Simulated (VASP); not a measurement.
# GaP: two structures compared in the RPA: zincblende and rocksalt

GaP, F-43m (no. 216), 2 atoms in the cell. PBE, RPA total energies; PAW potentials Ga_d_GW, P_GW (PBE set).

## Input

INCAR.step1:
```
EDIFF    = 1E-7           # SCF threshold, eV
EDIFFG   = -0.003         # ionic threshold
ENCUT    = 540            # plane-wave cutoff, eV
GGA      = PE             # functional
IBRION   = 2              # ionic algorithm
ISIF     = 3              # what is computed and relaxed
ISMEAR   = 0              # smearing method
LASPH    = True           # aspherical terms in the spheres
LCHARG   = False          # write CHGCAR
LREAL    = False          # projectors in reciprocal space
LWAVE    = False          # write WAVECAR
NSW      = 40             # ionic steps
PREC     = Accurate       # precision mode
SIGMA    = 0.05           # smearing width, eV
```

INCAR.step3:
```
ALGO     = Normal         # electronic algorithm
EDIFF    = 1E-8           # SCF threshold, eV
ENCUT    = 400            # plane-wave cutoff, eV
GGA      = PE             # functional
ISMEAR   = 0              # smearing method
KPAR     = 4            
LASPH    = True           # aspherical terms in the spheres
LCHARG   = False          # write CHGCAR
LREAL    = False          # projectors in reciprocal space
LWAVE    = True           # write WAVECAR
PREC     = Accurate       # precision mode
SIGMA    = 0.05           # smearing width, eV
```

INCAR.step4, as INCAR.step3 but for:
```
- ALGO = Normal
- LWAVE = True
+ AEXX = 1.0
+ AGGAC = 0.0
+ ALDAC = 0.0
+ ALGO = Eigenval
+ HFRCUT = -1
+ LHFCALC = True
+ LWAVE = False
+ NELM = 1
+ PRECFOCK = Fast
```

INCAR.step5:
```
ALGO     = ACFDT          # electronic algorithm
EDIFF    = 1E-8           # SCF threshold, eV
ENCUT    = 400            # plane-wave cutoff, eV
ESF_SPLINES= True         
GGA      = PE             # functional
ISMEAR   = 0              # smearing method
LASPH    = True           # aspherical terms in the spheres
LCHARG   = False          # write CHGCAR
LREAL    = False          # projectors in reciprocal space
LWAVE    = False          # write WAVECAR
NOMEGA   = 12             # frequency points
PREC     = Accurate       # precision mode
PRECFOCK = Fast         
SIGMA    = 0.05           # smearing width, eV
```

KPOINTS.step1:
```
k-points
0
Gamma
  10 10 10
```

KPOINTS.step2:
```
k-points
0
Gamma
  11 11 11
```

KPOINTS.step3:
```
k-points
0
Gamma
  7 7 7
```

KPOINTS.step5:
```
k-points
0
Gamma
  4 4 4
```

POSCAR.step1:
```
GaP
1.0
    0.0000000000      2.7252500000      2.7252500000
    2.7252500000      0.0000000000      2.7252500000
    2.7252500000      2.7252500000      0.0000000000
Ga P
1 1
Direct
    0.0000000000      0.0000000000      0.0000000000
    0.2500000000      0.2500000000      0.2500000000
```

POSCAR.step2:
```
GaP
1.0
    0.0000000000      2.5611344571      2.5611344571
    2.5611344571      0.0000000000      2.5611344571
    2.5611344571      2.5611344571      0.0000000000
Ga P
1 1
Direct
    0.0000000000      0.0000000000      0.0000000000
    0.5000000000      0.5000000000      0.5000000000
```

Commands (each step's output is kept before the next begins):
```
cat potpaw_PBE.64/Ga_d_GW/POTCAR potpaw_PBE.64/P_GW/POTCAR > POTCAR
cp INCAR.step1 INCAR
cp KPOINTS.step1 KPOINTS
cp POSCAR.step1 POSCAR
mpirun -np 4 vasp_std > vasp.out
cp CONTCAR CONTCAR.first
rm WAVECAR CHG
cp KPOINTS.step2 KPOINTS
cp POSCAR.step2 POSCAR
mpirun -np 4 vasp_std > vasp.out
cp CONTCAR CONTCAR.second
rm WAVECAR CHG
cp CONTCAR.first POSCAR
cp INCAR.step3 INCAR
cp KPOINTS.step3 KPOINTS
mpirun -np 4 vasp_std > vasp.out
cp CONTCAR.first POSCAR
cp INCAR.step4 INCAR
mpirun -np 4 vasp_std > vasp.out
rm WAVECAR CHG
cp CONTCAR.first POSCAR
cp INCAR.step5 INCAR
cp KPOINTS.step5 KPOINTS
mpirun -np 4 vasp_std > vasp.out
rm WAVECAR CHG
cp CONTCAR.second POSCAR
cp INCAR.step3 INCAR
cp KPOINTS.step3 KPOINTS
mpirun -np 4 vasp_std > vasp.out
cp CONTCAR.second POSCAR
cp INCAR.step4 INCAR
mpirun -np 4 vasp_std > vasp.out
rm WAVECAR CHG
cp CONTCAR.second POSCAR
cp INCAR.step5 INCAR
cp KPOINTS.step5 KPOINTS
mpirun -np 4 vasp_std > vasp.out
```

## Result

- RPA energy difference (meV/atom): 487.5

Energy of rocksalt less zincblende, each relaxed in PBE:

| Method | meV/atom |
|---|---|
| PBE | 393 |
| Exact exchange, no correlation | 1186 |
| RPA | 487.5 |

Limits: the cutoff lies under the usual one of these potentials, so the numbers hold a basis-set error; the denser form may be a metal, while mesh and exchange kernel are set for an insulator.

VASP 6.6.1 took 649 s on 4 cores (Intel Xeon 6975P-C (Granite Rapids)), a shared host.
